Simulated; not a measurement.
This is a relaxation of cell and atoms with a PAW code on an ordered 6-atom cell of In3Sb2N on the zincblende lattice (I-4m2); the level of theory is PBE. The start is a rough guess from atomic radii.

```yaml
crystal:
  lattice:
    - [-2.0651920187, 2.0651920187, 8.7618676852]
    - [2.0651920187, -2.0651920187, 8.7618676852]
    - [2.0651920187, 2.0651920187, -8.7618676852]
  atoms:
    - { symbol: "N", position: [0.0, 0.0, 0.0] }
    - { symbol: In, position: [0.5833333333, 0.0833333333, 0.5] }
    - { symbol: Sb, position: [0.6666666667, 0.6666666667, 0.0] }
    - { symbol: In, position: [0.25, 0.75, 0.5] }
    - { symbol: Sb, position: [0.3333333333, 0.3333333333, 0.0] }
    - { symbol: In, position: [0.9166666667, 0.4166666667, 0.5] }
kpoints:
  mp_grid: { grid: [8, 8, 8] }
hamiltonian:
  xc: pbe
scf:
  occupations: { method: fermi_dirac, width: 0.02 }
relax:
  f_tol: 0.005
  cell: {}
```

The trajectory has 11 recorded frames, each with fractional positions and then forces in eV/Å along x, y and z. Some frames, the last among them, repeat a geometry solved again on a basis re-selected at its cell; pressure is positive in compression.

Step 1: energy 0.0 meV/atom from step 1, largest force component 5.009 eV/Å, pressure +16.47 GPa; a = 9.236 Å, b = 9.236 Å, c = 9.236 Å, α = 154.16°, β = 154.16°, γ = 36.87°
```
N  0.0000 0.0000 0.0000     0.000   0.000   0.000
In 0.5833 0.0833 0.5000     0.000   0.000  -5.009
Sb 0.6667 0.6667 0.0000     0.000   0.000  -0.519
In 0.2500 0.7500 0.5000     0.000   0.000   0.000
Sb 0.3333 0.3333 0.0000     0.000   0.000   0.519
In 0.9167 0.4167 0.5000     0.000   0.000   5.009
```

Step 2: energy -363.5 meV/atom from step 1, largest force component 2.467 eV/Å, pressure +7.23 GPa; a = 9.406 Å, b = 9.406 Å, c = 9.406 Å, α = 154.08°, β = 154.08°, γ = 36.98°
```
N  0.0000 0.0000 0.0000     0.000   0.000   0.000
In 0.5722 0.0722 0.5000     0.000   0.000  -2.467
Sb 0.6640 0.6640 0.0000     0.000   0.000  -0.933
In 0.2500 0.7500 0.5000     0.000   0.000   0.000
Sb 0.3360 0.3360 0.0000     0.000   0.000   0.933
In 0.9278 0.4278 0.5000     0.000   0.000   2.467
```

Step 3: energy -525.6 meV/atom from step 1, largest force component 0.866 eV/Å, pressure +2.75 GPa; a = 9.605 Å, b = 9.605 Å, c = 9.605 Å, α = 154.51°, β = 154.51°, γ = 36.36°
```
N  0.0000 0.0000 0.0000     0.000   0.000   0.000
In 0.5611 0.0611 0.5000     0.000   0.000  -0.866
Sb 0.6582 0.6582 0.0000     0.000   0.000  -0.507
In 0.2500 0.7500 0.5000     0.000   0.000   0.000
Sb 0.3418 0.3418 0.0000     0.000   0.000   0.507
In 0.9389 0.4389 0.5000     0.000   0.000   0.866
```

Task: Estimate where the relaxation ends.

Result:
Step 4: energy -560.8 meV/atom from step 1, largest force component 0.174 eV/Å, pressure +0.91 GPa; a = 9.736 Å, b = 9.736 Å, c = 9.736 Å, α = 154.80°, β = 154.80°, γ = 35.94°
```
N  0.0000 0.0000 0.0000     0.000   0.000   0.000
In 0.5541 0.0541 0.5000     0.000   0.000  -0.174
Sb 0.6537 0.6537 0.0000     0.000   0.000  -0.057
In 0.2500 0.7500 0.5000     0.000   0.000   0.000
Sb 0.3463 0.3463 0.0000     0.000   0.000   0.057
In 0.9459 0.4459 0.5000     0.000   0.000   0.174
```

Step 5: energy -562.8 meV/atom from step 1, largest force component 0.033 eV/Å, pressure +0.08 GPa; a = 9.765 Å, b = 9.765 Å, c = 9.765 Å, α = 154.73°, β = 154.73°, γ = 36.04°
```
N  0.0000 0.0000 0.0000     0.000   0.000   0.000
In 0.5527 0.0527 0.5000     0.000   0.000  -0.033
Sb 0.6529 0.6529 0.0000     0.000   0.000  -0.008
In 0.2500 0.7500 0.5000     0.000   0.000   0.000
Sb 0.3471 0.3471 0.0000     0.000   0.000   0.008
In 0.9473 0.4473 0.5000     0.000   0.000   0.033
```

Step 6: energy -562.8 meV/atom from step 1, largest force component 0.002 eV/Å, pressure -0.01 GPa; a = 9.755 Å, b = 9.755 Å, c = 9.755 Å, α = 154.67°, β = 154.67°, γ = 36.12°
```
N  0.0000 0.0000 0.0000     0.000   0.000   0.000
In 0.5523 0.0523 0.5000     0.000   0.000  -0.001
Sb 0.6528 0.6528 0.0000     0.000   0.000  -0.002
In 0.2500 0.7500 0.5000     0.000   0.000   0.000
Sb 0.3472 0.3472 0.0000     0.000   0.000   0.002
In 0.9477 0.4477 0.5000     0.000   0.000   0.001
```

Step 7: energy -562.9 meV/atom from step 1, largest force component 0.004 eV/Å, pressure +0.04 GPa; a = 9.741 Å, b = 9.741 Å, c = 9.741 Å, α = 154.63°, β = 154.63°, γ = 36.19°
```
N  0.0000 0.0000 0.0000     0.000   0.000   0.000
In 0.5523 0.0523 0.5000     0.000   0.000   0.000
Sb 0.6527 0.6527 0.0000     0.000   0.000  -0.004
In 0.2500 0.7500 0.5000     0.000   0.000   0.000
Sb 0.3473 0.3473 0.0000     0.000   0.000   0.004
In 0.9477 0.4477 0.5000     0.000   0.000   0.000
```

Step 8: energy -562.9 meV/atom from step 1, largest force component 0.003 eV/Å, pressure -0.01 GPa; a = 9.717 Å, b = 9.717 Å, c = 9.717 Å, α = 154.51°, β = 154.51°, γ = 36.35°
```
N  0.0000 0.0000 0.0000     0.000   0.000   0.000
In 0.5523 0.0523 0.5000     0.000   0.000  -0.002
Sb 0.6527 0.6527 0.0000     0.000   0.000  -0.003
In 0.2500 0.7500 0.5000     0.000   0.000   0.000
Sb 0.3473 0.3473 0.0000     0.000   0.000   0.003
In 0.9477 0.4477 0.5000     0.000   0.000   0.002
```

Step 9: energy -565.8 meV/atom from step 1, largest force component 0.003 eV/Å, pressure +0.08 GPa; a = 9.717 Å, b = 9.717 Å, c = 9.717 Å, α = 154.51°, β = 154.51°, γ = 36.35°
```
N  0.0000 0.0000 0.0000     0.000   0.000   0.000
In 0.5523 0.0523 0.5000     0.000   0.000  -0.003
Sb 0.6527 0.6527 0.0000     0.000   0.000  -0.003
In 0.2500 0.7500 0.5000     0.000   0.000   0.000
Sb 0.3473 0.3473 0.0000     0.000   0.000   0.003
In 0.9477 0.4477 0.5000     0.000   0.000   0.003
```

Step 10: energy -565.8 meV/atom from step 1, largest force component 0.001 eV/Å, pressure +0.01 GPa; a = 9.739 Å, b = 9.739 Å, c = 9.739 Å, α = 154.59°, β = 154.59°, γ = 36.25°
```
N  0.0000 0.0000 0.0000     0.000   0.000   0.000
In 0.5523 0.0523 0.5000     0.000   0.000   0.001
Sb 0.6527 0.6527 0.0000     0.000   0.000   0.000
In 0.2500 0.7500 0.5000     0.000   0.000   0.000
Sb 0.3473 0.3473 0.0000     0.000   0.000   0.000
In 0.9477 0.4477 0.5000     0.000   0.000  -0.001
```

Step 11: energy -565.9 meV/atom from step 1, largest force component 0.001 eV/Å, pressure +0.01 GPa; a = 9.739 Å, b = 9.739 Å, c = 9.739 Å, α = 154.59°, β = 154.59°, γ = 36.25°
```
N  0.0000 0.0000 0.0000     0.000   0.000   0.000
In 0.5523 0.0523 0.5000     0.000   0.000   0.001
Sb 0.6527 0.6527 0.0000     0.000   0.000   0.000
In 0.2500 0.7500 0.5000     0.000   0.000   0.000
Sb 0.3473 0.3473 0.0000     0.000   0.000   0.000
In 0.9477 0.4477 0.5000     0.000   0.000  -0.001
```

The walk took 9 steps, besides SCFs solved again on a fresh basis, and changed the volume by +13.7 %. The last SCF, on a fresh basis, lies 566 meV an atom below the first. Final cell: the symmetry is I-4m2 (No. 119, tetragonal); a = 4.284 Å, c = 18.512 Å in the conventional setting, 28.31 Å³ an atom. N has 4 In at 2.35 Å; In has 2 N at 2.35 Å and 2 Sb at 2.84 Å; Sb has 4 In at 2.80–2.84 Å; In has 4 Sb at 2.80 Å.

Command: `dft run input.yaml --threads 4 --pin off --max-ram 6451MiB --backend cpu --events-out ev --progress --plain --runs-dir out`. Wall time 89 s on 4 threads of Arm Neoverse V2, with other jobs on the host, load about 0.5 per core; peak host memory 0.68 GiB.

No spin polarisation. The prototype was imposed, so other structures may be more stable.
